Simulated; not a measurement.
Input and output of a relaxation of cell and atoms on ZnCdSe₂, ordered on the wurtzite lattice (P3m1) with 4 atoms a cell (r2SCAN). It starts from the PBE minimum.

Input (YAML):
```yaml
crystal:
  lattice:
    - [4.2046191413, 0.0, 0.0]
    - [-2.1023095706, 3.6413069896, 0.0]
    - [0.0, 0.0, 6.9458092036]
  atoms:
    - { symbol: Zn, position: [0.3333333333, 0.6666666667, -0.0010716328] }
    - { symbol: Cd, position: [0.6666666667, 0.3333333333, 0.5050078404] }
    - { symbol: Se, position: [0.3333333333, 0.6666666667, 0.3561380598] }
    - { symbol: Se, position: [0.6666666667, 0.3333333333, 0.8899257326] }
kpoints:
  mp_grid: { grid: [6, 6, 4] }
hamiltonian:
  xc: r2scan
scf:
  occupations: { method: fermi_dirac, width: 0.02 }
relax:
  f_tol: 0.005
  cell: {}
```

Run as `dft run input.yaml --threads 2 --pin off --max-ram 2211MiB --backend cpu --events-out ev --progress --plain --runs-dir out`. Wall time 90 s on 2 threads of Arm Neoverse N1 (shared host); peak host memory 0.62 GiB.

The log, with set-up remarks and timings taken out:
```
Pseudopotential: Zn, paw, valence charge 12, recommended cutoff 500 eV (meta_gga)
Pseudopotential: Cd, paw, valence charge 20, recommended cutoff 500 eV (meta_gga)
Pseudopotential: Se, paw, valence charge 16, recommended cutoff 500 eV (meta_gga)
Functional definition: r2SCAN
Crystal: 4 atoms, lattice volume = 106.342 Å³
Basis set: ecut = 500 eV, 2719 PW (Γ)
Bands: 39, of which v1, the nominal top of the filled ones, is band 32 counted from 1 (31 counted from 0)
Symmetry: 6 space group operations
Space group: P3m1 (ITA 156)
k-points: 24 of 144 (time reversal used)
preconditioner: auto → Resta (q_TF=auto, 2.507 Å⁻¹)  ε∞=4.1  [insulator: Δε(μ)=1.139 eV  σ=0.020 eV  ℏωp=21.6 eV]
SCF 1 converged in 8 iterations: F = -22553.192194 eV  dr2 = 4.83e-8
relax step 1: F+E_penalty+E_count = -22553.19219396 eV  max|allowed force component| = 3.931e-2 eV/Å  Δτ_max = 0.0000 Å  P = -1.753 GPa  Ω = 106.342 Å³
SCF 2 converged in 7 iterations: F = -22553.210541 eV  dr2 = 3.00e-7
relax step 2: F+E_penalty+E_count = -22553.21054055 eV  max|allowed force component| = 1.422e-1 eV/Å  Δτ_max = 0.0072 Å  P = +0.340 GPa  Ω = 102.352 Å³
SCF 3 converged in 6 iterations: F = -22553.212511 eV  dr2 = 2.19e-7
relax step 3: F+E_penalty+E_count = -22553.21251142 eV  max|allowed force component| = 4.152e-2 eV/Å  Δτ_max = 0.0170 Å  P = +0.001 GPa  Ω = 102.833 Å³
SCF 4 converged in 5 iterations: F = -22553.212637 eV  dr2 = 5.53e-8
relax step 4: F+E_penalty+E_count = -22553.21263739 eV  max|allowed force component| = 4.533e-3 eV/Å  Δτ_max = 0.0043 Å  P = -0.008 GPa  Ω = 102.864 Å³
SCF 5 converged in 7 iterations: F = -22553.212028 eV  dr2 = 7.04e-12
relax step 5: F+E_penalty+E_count = -22553.21202833 eV  max|allowed force component| = 4.584e-3 eV/Å  Δτ_max = 0.0000 Å  P = -0.014 GPa  Ω = 102.864 Å³  (SCF on a basis re-selected at this cell)
Free energy (F): -22553.212028 eV
Fermi energy:    7.444557 eV
--- Forces (eV/Å), atoms counted from 1 ---
  atom   1  Zn      0.00000      0.00000      0.00458
  atom   2  Cd      0.00000      0.00000      0.00332
  atom   3  Se      0.00000      0.00000    -0.00438
  atom   4  Se      0.00000      0.00000    -0.00352
--- Stress (GPa, compression-positive) ---
       -0.010360       0.000000       0.000000
        0.000000      -0.010360       0.000000
        0.000000       0.000000      -0.022241
  P = ⅓ Tr σ = -0.0143 GPa (-0.143 kbar)
--- Relaxed structure (4 steps of the walk, 4 accepted, 1 SCFs on fresh bases) ---
  F+E_penalty+E_count = -22553.21202833 eV   max|allowed force component| = 4.584e-3 eV/Å
  cell:  # Å, volume = 102.8636 Å³
    - [4.154343, 0.000000, 0.000000]
    - [-2.077172, 3.597767, 0.000000]
    - [0.000000, 0.000000, 6.882184]
  atoms:
    - { symbol: Zn, position: [0.333333, 0.666667, -0.001129] }
    - { symbol: Cd, position: [0.666667, 0.333333, 0.505863] }
    - { symbol: Se, position: [0.333333, 0.666667, 0.354923] }
    - { symbol: Se, position: [0.666667, 0.333333, 0.890344] }
```

In 4 steps the volume changed by -3.3 %; between the first SCF and the last, each on a basis chosen for its cell, the energy fell by 5.0 meV an atom. At the end: space group P3m1 (No. 156), trigonal; conventional cell a = 4.154 Å, c = 6.882 Å, 25.72 Å³ an atom. Zn has 4 Se at 2.45–2.51 Å; Cd has 4 Se at 2.61–2.65 Å; Se has 1 Zn at 2.45 Å and 3 Cd at 2.61 Å; Se has 3 Zn at 2.51 Å and 1 Cd at 2.65 Å.

The cell comes from a prototype generator: it can be a known phase or a hypothetical one. Spin polarisation is off.
